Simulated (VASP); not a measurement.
# Si3S (Fm-3m) in VASP: notebook

One crystal, Si3S, is run at these levels: r2SCAN; tasks: relaxation of cell and atoms, single point.

Program: VASP 6.6.1. These are calculated values, not measurements. Logs are shortened: lines on timing, memory, paths and dates and some standing lists are left out, and cuts for length are marked.

## 1. Starting point

It takes space group Fm-3m (No. 225, cubic). Conventional cell: a = 6.697 Å, b = 6.697 Å, c = 6.697 Å, α = 90.00°, β = 90.00°, γ = 90.00°. Around Si (site symmetry m-3m) lie 8 Si at 2.90 Å. Si (site symmetry -43m) has 4 Si at 2.90 Å and 4 S at 2.90 Å as nearest neighbours. Around S (site symmetry m-3m) lie 8 Si at 2.90 Å.

The cell was built by a generator and needn't be a form met in nature.

## 2. Relaxation of cell and atoms, r2SCAN

POSCAR reads:

```
Si3S
1.0
    0.0000000000      3.3482776028      3.3482776028
    3.3482776028      0.0000000000      3.3482776028
    3.3482776028      3.3482776028      0.0000000000
Si S
3 1
Direct
    0.5000000000      0.5000000000      0.5000000000
    0.2500000000      0.2500000000      0.2500000000
    0.7500000000      0.7500000000      0.7500000000
    0.0000000000      0.0000000000      0.0000000000
```

INCAR.step1 reads:

```
SYSTEM = Si3S
  PREC = Accurate
  ENCUT = 600
  ISMEAR = 0
  SIGMA = 0.1
  LREAL = .FALSE.
  LASPH = .TRUE.
  NELM = 100
  GGA = PE
  ALGO = Normal
  EDIFF = 1E-4
  LWAVE = .TRUE.
  LCHARG = .FALSE.
```

INCAR.step2 reads:

```
SYSTEM = Si3S
  PREC = Accurate
  ENCUT = 600
  EDIFF = 1E-6
  ISMEAR = 0
  SIGMA = 0.1
  LREAL = .FALSE.
  LASPH = .TRUE.
  NELM = 100
  ALGO = Normal
  ISIF = 3
  LWAVE = .FALSE.
  LCHARG = .FALSE.
  METAGGA = R2SCAN
  LMIXTAU = .TRUE.
  IBRION = 2
  NSW = 90
  EDIFFG = -0.04
  ISTART = 1
```

KPOINTS reads:

```
regular mesh
0
G
  4 4 4
  0 0 0
```

Potentials or basis: VASP PAW PBE potentials, release 64 (Si, S).

On the command line:

```sh
$ cat potpaw_PBE.64/Si/POTCAR potpaw_PBE.64/S/POTCAR > POTCAR
$ cp INCAR.step1 INCAR
$ mpirun -np 1 vasp_std > vasp.out
$ cp INCAR.step2 INCAR
$ mpirun -np 1 vasp_std > vasp.out
```

OUTCAR:

```text
SYSTEM = Si3S
   PREC = Accurate
   ENCUT = 600
   EDIFF = 1E-6
   ISMEAR = 0
   LREAL = .FALSE.
   LASPH = .TRUE.
   NELM = 100
   ISIF = 3
   METAGGA = R2SCAN
   IBRION = 2
   NSW = 90
   EDIFFG = -0.04
   ISTART = 1

 ion  position               nearest neighbor table
   1  0.500  0.500  0.500-   2 2.90   3 2.90   2 2.90   2 2.90   2 2.90   3 2.90   3 2.90   3 2.90

   2  0.250  0.250  0.250-   1 2.90   4 2.90   4 2.90   4 2.90   4 2.90   1 2.90   1 2.90   1 2.90

   3  0.750  0.750  0.750-   1 2.90   4 2.90   1 2.90   1 2.90   1 2.90   4 2.90   4 2.90   4 2.90

   4  0.000  0.000  0.000-   2 2.90   3 2.90   3 2.90   3 2.90   3 2.90   2 2.90   2 2.90   2 2.90

  LATTYP: Found a face centered cubic cell.
 ALAT       =     6.6965552056

  Lattice vectors:

 A1 = (   0.0000000000,   3.3482776028,   3.3482776028)
 A2 = (   3.3482776028,   0.0000000000,   3.3482776028)
 A3 = (   3.3482776028,   3.3482776028,   0.0000000000)

Analysis of symmetry for initial positions (statically):
=====================================================================
 Subroutine PRICEL returns:
 Original cell was already a primitive cell.

 Routine SETGRP: Setting up the symmetry group for a
 face centered cubic supercell.

 Subroutine GETGRP returns: Found 48 space group operations
 (whereof 48 operations were pure point group operations)
 out of a pool of 48 trial point group operations.

The static configuration has the point symmetry O_h .

Analysis of symmetry for dynamics (positions and initial velocities):
=====================================================================
 Subroutine PRICEL returns:
 Original cell was already a primitive cell.

 Routine SETGRP: Setting up the symmetry group for a
 face centered cubic supercell.

 Subroutine GETGRP returns: Found 48 space group operations
 (whereof 48 operations were pure point group operations)
 out of a pool of 48 trial point group operations.

The dynamic configuration has the point symmetry O_h .

 Subroutine INISYM returns: Found 48 space group operations
 (whereof 48 operations are pure point group operations),
 and found     1 'primitive' translations

----------------------------------------------------------------------------------------

                                     Primitive cell

  volume of cell :      75.0748

  direct lattice vectors                    reciprocal lattice vectors
     0.000000000  3.348277603  3.348277603    -0.149330509  0.149330509  0.149330509
     3.348277603  0.000000000  3.348277603     0.149330509 -0.149330509  0.149330509
     3.348277603  3.348277603  0.000000000     0.149330509  0.149330509 -0.149330509
[... 90 lines left out ...]
     AMIX     =   0.40;   BMIX     =  1.00
     AMIX_MAG =   1.60;   BMIX_MAG =  1.00
  volume/ion in A,a.u.               =      18.77       126.66
  Fermi-wavevector in a.u.,A,eV,Ry     =   1.017031  1.921910 14.073215  1.034352
  Thomas-Fermi vector in A             =   2.150409
   LORBIT       =      0    0 simple, 1 ext, 2 COOP (PROOUT), +10 PAW based schemes
   METAGGA = R2SCAN    functional components
   LHFCALC =     F    Hartree Fock is set to
   AEXX    =    0.0000 exact exchange contribution
   IVDW    =     0    specifies the selected vdW correction
   LEPSILON=     F    determine dielectric tensor
   LRPA    =     F    only Hartree local field effects (RPA)
 conjugate gradient relaxation of ions
 non-spin polarized calculation
 Gauss-broadening in eV      SIGMA  =   0.10
  energy-cutoff  :      600.00
  volume of cell :       75.07
 maximum number of plane-waves:      2525
 NGX is ok and might be reduce to    40
   NGX = 19   NGY = 19   NGZ = 19

--------------------------------------- Ionic step        1  -------------------------------------------

 number of electron      17.9999999 magnetization

 Free energy of the ion-electron system (eV)
  ---------------------------------------------------
  ext. energy  EPLUGINS =         0.00000000
  ---------------------------------------------------
  free energy    TOTEN  =       -30.49476744 eV

  energy without entropy =      -30.48010942  energy(sigma->0) =      -30.48743843

------------------------ aborting loop because EDIFF is reached ----------------------------------------

  FORCE on cell =-STRESS in cart. coord.  units (eV):
  Direction    XX          YY          ZZ          XY          YZ          ZX
  --------------------------------------------------------------------------------------
  -------------------------------------------------------------------------------------
  Total       -6.2562648     -6.2562648     -6.2562648     -0.0000000      0.0000000     -0.0000000
  in kB     -133.5153920   -133.5153920   -133.5153920     -0.0000000      0.0000000     -0.0000000
  external PRESSURE =    -133.5153920 kB  Pullay stress =       0.0000000 kB
[... 25 lines left out ...]
--------------------------------------- Ionic step        2  -------------------------------------------

 number of electron      18.0000000 magnetization

 E-fermi :   9.5160     XC(G=0): -11.9259

 val. band max:        9.5088474454   @ k =   0.5000   0.0000   0.0000
 cond. band min:       9.6564286973   @ k =   0.0000   0.0000   0.0000
 fundamental gap:      0.1475812519
 Fermi energy:         9.5159620804

 k-point     1 :       0.0000    0.0000    0.0000
  band No.  band energies     occupation
      1      -7.1509      2.00000
      2       0.6258      2.00000
      3       4.6557      2.00000
      4       4.6557      2.00000
      5       4.6557      2.00000
      6       5.9556      2.00000
      7       6.6839      2.00000
      8       6.6839      2.00000
      9       6.6839      2.00000
     10       8.4024      2.00000
     11       8.4024      2.00000
     12       8.4024      2.00000
     13       9.6564      0.04698
[... 147 lines left out ...]
--------------------------------------- Ionic step        3  -------------------------------------------

 number of electron      18.0000000 magnetization

 Free energy of the ion-electron system (eV)
  ---------------------------------------------------
  ext. energy  EPLUGINS =         0.00000000
  ---------------------------------------------------
  free energy    TOTEN  =       -31.47432148 eV

  energy without entropy =      -31.46875914  energy(sigma->0) =      -31.47154031

 E-fermi :  10.1895     XC(G=0): -12.1397

 val. band max:       10.0538345758   @ k =   0.5000   0.2500   0.0000
 cond. band min:      10.2585867111   @ k =   0.5000   0.0000   0.0000
 fundamental gap:      0.2047521352
 Fermi energy:        10.1895330009

 k-point     1 :       0.0000    0.0000    0.0000
  band No.  band energies     occupation
      1      -6.9855      2.00000
      2       1.2629      2.00000
      3       5.0015      2.00000
      4       5.0015      2.00000
      5       5.0015      2.00000
      6       6.7479      2.00000
      7       7.0724      2.00000
      8       7.0724      2.00000
      9       7.0724      2.00000
     10       8.9534      2.00000
     11       8.9534      2.00000
     12       8.9534      2.00000
     13      10.6935      0.00000
[... 141 lines left out ...]
  FREE ENERGIE OF THE ION-ELECTRON SYSTEM (eV)
  ---------------------------------------------------
  free  energy   TOTEN  =       -31.4743214775 eV

  energy  without entropy=      -31.4687591397  energy(sigma->0) =      -31.47154031

 reached required accuracy - stopping structural energy minimisation
```

OUTCAR.step1:

```text
SYSTEM = Si3S
   PREC = Accurate
   ENCUT = 600
   ISMEAR = 0
   LREAL = .FALSE.
   LASPH = .TRUE.
   NELM = 100
[... 341 lines left out ...]
      1.67414      1.67414      1.67414        -0.000000     -0.000000     -0.000000
      5.02242      5.02242      5.02242         0.000000      0.000000      0.000000
      0.00000      0.00000      0.00000        -0.000000      0.000000     -0.000000
 -----------------------------------------------------------------------------------
    total drift:                               -0.000000      0.000000      0.000000

  FREE ENERGIE OF THE ION-ELECTRON SYSTEM (eV)
  ---------------------------------------------------
  free  energy   TOTEN  =       -17.4360441071 eV

  energy  without entropy=      -17.4196071917  energy(sigma->0) =      -17.42782565
```

OSZICAR.step1:

```text
N       E                     dE             d eps       ncg     rms          rms(c)
DAV:   1     0.440554705453E+02    0.44055E+02   -0.80157E+03   208   0.131E+03
DAV:   2    -0.137597703625E+02   -0.57815E+02   -0.54334E+02   279   0.151E+02
DAV:   3    -0.175397156697E+02   -0.37799E+01   -0.34054E+01   281   0.362E+01
DAV:   4    -0.175977281130E+02   -0.58012E-01   -0.57983E-01   233   0.549E+00
DAV:   5    -0.175987179153E+02   -0.98980E-03   -0.98939E-03   271   0.628E-01    0.658E+00
DAV:   6    -0.174623653576E+02    0.13635E+00   -0.47809E-01   287   0.400E+00    0.410E+00
DAV:   7    -0.174412647492E+02    0.21101E-01   -0.10591E-01   287   0.204E+00    0.207E+00
DAV:   8    -0.174362240584E+02    0.50407E-02   -0.27157E-02   223   0.107E+00    0.254E-01
DAV:   9    -0.174360175448E+02    0.20651E-03   -0.19001E-03   264   0.259E-01    0.149E-01
DAV:  10    -0.174360441071E+02   -0.26562E-04   -0.39156E-04   220   0.121E-01
   1 F= -.17436044E+02 E0= -.17427826E+02  d E =-.164369E-01
```

Run time: 3.4 min. Hardware: 1 thread of AMD EPYC 7R43 (Zen 3), shared host; peak memory 0.22 GiB.

What came out:

* Free energy: -31.4743 eV
* Relaxed volume: 14.21 Å³/atom
* Relaxed cell: a = 4.315 Å, b = 4.315 Å, c = 4.315 Å, α = 60.00°, β = 60.00°, γ = 60.00°
* Space group after relaxing (to 0.05 Å): Fm-3m (No. 225)
* Energy gained by relaxing: 244.9 meV/atom
* Ionic steps: 3
* Pressure after relaxing: 0.0 GPa
* Band gap on the k mesh: none (metal or under the smearing width)

Step by step:
| step | energy change (eV) | largest force (eV/Å) | pressure (GPa) | volume (Å³) |
| --- | --- | --- | --- | --- |
| 1 | 0.0000 | 0.0000 | -13.35 | 75.07 |
| 2 | -0.9496 | 0.0000 | -3.63 | 59.33 |
| 3 | -0.9796 | 0.0000 | -0.05 | 56.82 |

Final structure:
```xyz
4
Lattice="0.0000 3.0514 3.0514 3.0514 0.0000 3.0514 3.0514 3.0514 0.0000" Properties=species:S:1:pos:R:3 pbc="T T T"
Si    3.0514    3.0514    3.0514
Si    1.5257    1.5257    1.5257
Si    4.5771    4.5771    4.5771
S     0.0000    0.0000    0.0000
```

Caveat: the k mesh is coarse (spacing up to 0.41 Å⁻¹), so the values aren't converged; the volume moved by over 15 % at a fixed basis, so the end points are rough; the PAW data sets were made with another functional, which shifts forces and pressure a little.

(Part 1 of 2 ends here.)
